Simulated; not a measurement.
All numbers below come from DFT PBE, scalar-relativistic, plane waves, PAW. All cells share a 420 eV cutoff and Γ-centred k meshes spaced at most about 0.3 Å⁻¹ (about 0.25 or finer for metals, 2π included). No spin polarisation.

All energies are static (0 K, no zero-point motion).

Compare these two cells of SnGeTe₂, each relaxed at this level.

A.

```xyz
4
Lattice="4.4029 0.0000 0.0000 0.0000 4.4029 0.0000 0.0000 0.0000 6.2242" Properties=species:S:1:pos:R:3 pbc="T T T"
Sn    2.2015    2.2015    3.1121
Ge    0.0000    0.0000    0.0000
Te    0.0000    0.0000    3.1121
Te    2.2015    2.2015    0.0000
```

B.

```xyz
8
Lattice="4.3557 0.0000 0.0000 0.0000 12.2103 0.0000 0.0000 0.0000 4.7173" Properties=species:S:1:pos:R:3 pbc="T T T"
Sn    0.0000    7.6860    0.4574
Sn    2.1778    4.5243    2.8161
Ge    0.0000    1.4414    1.7700
Ge    2.1778   10.7689    4.1286
Te    0.0000   10.9268    2.3050
Te    0.0000    4.7121    0.1849
Te    2.1778    7.4982    2.5435
Te    2.1778    1.2835    4.6637
```

Question: Which is lower in energy, and by how much?

Answer: They are level within the accuracy (4 meV/atom apart, with A the lower in these runs). A has Sn and Ge ordered on rock salt sites, space group P4/mmm (No. 123), 30.2 Å³/atom and no gap on its mesh; B has space group Pmn2_1 (No. 31), 31.4 Å³/atom and a gap of 0.23 eV. Counting Te atoms around Ge and Sn (those within 1.25 times the shortest such distance or 1.15 times the sum of covalent radii; a plus sign parts nearer from farther groups; the shortest distance is added where it is long for a bond), A has Sn 6, Ge 6 from 3.1 Å and B has Sn 3+2+1, Ge 3. In A, around Sn lie 6 Te at 3.11 Å; Ge is surrounded by 6 Te at 3.11 Å; around Te on its first site lie 2 Ge at 3.11 Å and 4 Sn at 3.11 Å; 1 more site not described. In B, Sn has 3 Te at 2.99–3.02 Å, 2 Te at 3.42 Å and 1 Te at 3.73 Å; Ge is surrounded by 3 Te at 2.78–2.84 Å; around Te on its first site lie 3 Ge at 2.78–2.84 Å; 1 more site not described. Both come from invented guesses. The lowest form computed isn't among them: it has Sn and Ge ordered on rock salt sites, space group R3m (No. 160), 30.5 Å³/atom and lies 30 meV/atom below the best shown.

For metals, differences of a few meV/atom aren't resolved. Weakly bound directions are ill-defined at this level, which has no dispersion term (Pmn2_1), and this can change margins and order among such cells. Spin–orbit coupling, which can matter for Te, is left out. Kohn–Sham gaps at this level usually fall short of measured ones. The missing spin–orbit coupling can work the other way here. The zero gap of P4/mmm may come from the functional, which often closes small gaps. Cells relaxed within their symmetry can be saddle points. Some structure types and database cells were kept out of the candidates from the start, so a known form may be missing.
